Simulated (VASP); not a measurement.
Here is a VASP 6.6.1 calculation.

Contents of INCAR:

```
SYSTEM = MgSe
ALGO = Normal ; EDIFF = 1E-7
ENCUT = 520 ; GGA = PE
ISIF = 2 ; ISMEAR = 0
LASPH = .True. ; LCHARG = .False.
LREAL = .False. ; LWAVE = .False.
NBANDS = 16 ; NELM = 100
PREC = Accurate ; SIGMA = 0.02
```

Contents of KPOINTS:

```
k-points
0
Gamma
  8 8 6
  0 0 0
```

Contents of POSCAR:

```
MgSe
1.0
    3.7963811565      0.0000000000      0.0000000000
    0.0000000000      3.7963811565      0.0000000000
    0.0000000000      0.0000000000      5.5974464459
Mg Se
2 2
Direct
    0.0000000000      0.0000000000      0.0000000000
    0.5000000000      0.5000000000      0.5000000000
    0.5000000000      0.5000000000      0.0000000000
    0.0000000000      0.0000000000      0.5000000000
```

Potentials or basis: VASP PAW PBE potentials, release 64 (Mg, Se).

Command:

```sh
$ cat potpaw_PBE.64/Mg/POTCAR potpaw_PBE.64/Se/POTCAR > POTCAR
$ mpirun -np 1 vasp_std > vasp.out
```

Problem. Predict the pressure.

Solution. 2.4 GPa.

Problem. What does it give for the band gap on the k mesh?

Solution. 1.63 eV.

Stress tensor (GPa, compression positive):
```
 3.69  0.00  0.00
 0.00  3.69  0.00
 0.00  0.00 -0.16
```

A k mesh can miss the band edges.

Cost: the PBE single point behind this (4 atoms in its input) took 36 s of wall time on one MPI rank of Intel Xeon Platinum 8488C (Sapphire Rapids). The host was shared with other jobs.
